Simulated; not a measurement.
Level of theory: DFT PBE, scalar-relativistic, plane waves, PAW. All cells share a 420 eV cutoff and Γ-centred k meshes spaced at most about 0.3 Å⁻¹ (about 0.25 or finer for metals, 2π included). No spin polarisation.

Each guess is relaxed in cell and atoms at zero pressure, on a coarse mesh first where it starts far from rest and then on a converged one. The steps can't lower the symmetry of the start, but it can rise. Energies are static (0 K, no zero-point motion).

Two unrelaxed guesses for BiTe3O2:

A.

```
CELL_PARAMETERS angstrom
4.29125 0.00000 0.00000
0.00000 4.29125 0.00000
0.00000 0.00000 9.24084
ATOMIC_POSITIONS crystal
Bi 0.50000 0.50000 0.50000
Te 0.50000 0.50000 0.77139
Te 0.50000 0.50000 0.22861
Te 0.00000 0.00000 0.00000
O 0.00000 0.50000 0.00000
O 0.50000 0.00000 0.00000
```

B.

```
CELL_PARAMETERS angstrom
6.23902 0.00000 0.00000
-3.11951 5.40315 0.00000
0.00000 0.00000 5.11466
ATOMIC_POSITIONS crystal
Bi 0.00000 0.00000 0.50000
Te 0.00000 0.50000 0.00000
Te 0.50000 0.00000 0.00000
Te 0.50000 0.50000 0.00000
O 0.33333 0.66667 0.72354
O 0.66667 0.33333 0.27646
```

Question: Do they relax into the same structure? If not, which is lower?

Answer: No. B ends lower, by 0.40 eV/atom. A: P4/mmm at 28.4 Å³/atom → P4/mmm at 29.8 Å³/atom; B: P-3m1 at 28.7 Å³/atom → P6/mmm at 25.2 Å³/atom. The shortest distance is 2.08 Å (Te–O) in the end of A and 2.16 Å (Te–O) in the end of B. End of A. Conventional cell: a = 4.167 Å, c = 10.304 Å. Bi has 2 Te at 2.71 Å; Te on a site of symmetry 4mm has 1 Bi at 2.71 Å and 4 O at 3.21 Å; around O lie 2 Te at 2.08 Å, 4 O at 2.95 Å and 4 Te at 3.21 Å; 1 more site not described. End of B. Conventional cell: a = 7.474 Å, c = 3.131 Å. Bi is surrounded by 2 Bi at 3.13 Å; around Te lie 2 O at 2.16 Å; O is surrounded by 3 Te at 2.16 Å.

Ends held by symmetry can be saddle points. Weakly bound directions are ill-defined at this level, which has no dispersion term (P4/mmm), and this can change margins and order among such cells. Spin–orbit coupling, which can matter for Bi and Te, is left out. In P6/mmm, P4/mmm an odd number of electrons in the primitive cell allows no gap without spin; a larger cell or a magnetic state could open one.
